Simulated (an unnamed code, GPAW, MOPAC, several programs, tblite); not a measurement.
## Many methods on one cell: MoSe2 (1T monolayer)

A free-standing 1T monolayer of MoSe2, relaxed with r2SCAN in the unnamed code, was computed with several methods. The sheet's in-plane cell has a = 3.307 Å, b = 3.307 Å (γ = 120.0°), and its outermost atoms lie 3.37 Å apart along the normal. Around Mo lie 6 Se at 2.55 Å; around Se lie 3 Mo at 2.55 Å. Spin-unpolarised throughout. Whether this structure exists isn't addressed.

```yaml
crystal:
  lattice:
    - [3.30719, 0.00000, 0.00000]
    - [-1.65360, 2.86411, 0.00000]
    - [0.00000, 0.00000, 30.47991]
  atoms:
    - { symbol: Mo, position: [0.00000, 0.00000, 0.29528] }
    - { symbol: Se, position: [0.33333, 0.66667, 0.35062] }
    - { symbol: Se, position: [0.66667, 0.33333, 0.23994] }
```
The sheet repeats along a and b alone.

Gaps and times are for a single point on this cell. Times are rough, from shared hosts (Arm Neoverse V1), and each method has its own mesh and cell size. PM6 (MOPAC) and PM7 (MOPAC): levels, charges or heat of formation failed a check of plausibility, so no values are given. PM6 (MOPAC), PM7 (MOPAC), GFN1-xTB (tblite), GFN2-xTB (tblite) treat a cluster of cells at its zone centre, which samples few k points: where these miss a band edge, the gap comes out too large for that reason alone. Gaps from k meshes are read at a limited set of points (mesh, symmetry points, PBE's band edges), so each method's own least gap may be somewhat smaller. xTB and the PM methods were fitted mostly to molecules, and can miss a solid's gap by electronvolts. Minimal bases can be far off for gaps. d marks a direct gap, i an indirect one (no mark: not told apart), a dash a value that wasn't computed or didn't pass its checks.

| method | kind | gap (eV) | atoms computed | processor time |
| --- | --- | --- | --- | --- |
| GFN1-xTB (tblite) | tight binding | 0.02 | 27 | – |
| GFN2-xTB (tblite) | tight binding | 0 | 27 | – |
| PM6 (MOPAC) | semi-empirical | – | 27 | – |
| light PBE (260 eV and a coarse mesh) | light plane-wave | overlap 0.31 | 3 | 3.3 s |
| PM7 (MOPAC) | semi-empirical | – | 27 | – |
| PBE | semilocal | overlap 0.31 | 3 | 11 s |
| PBE/single zeta (GPAW) | small basis | overlap 0.25 | 3 | – |
| r2SCAN | semilocal | overlap 0.32 | 3 | 30 s |

With PBE and r2SCAN the bands overlap or touch, or nearly. Semilocal functionals can close a real gap, so this doesn't show a metal; small gaps of other methods may in turn close between the points read or with spin-orbit coupling, and the solid may be a semimetal.

The runs are scalar-relativistic, without spin-orbit coupling.
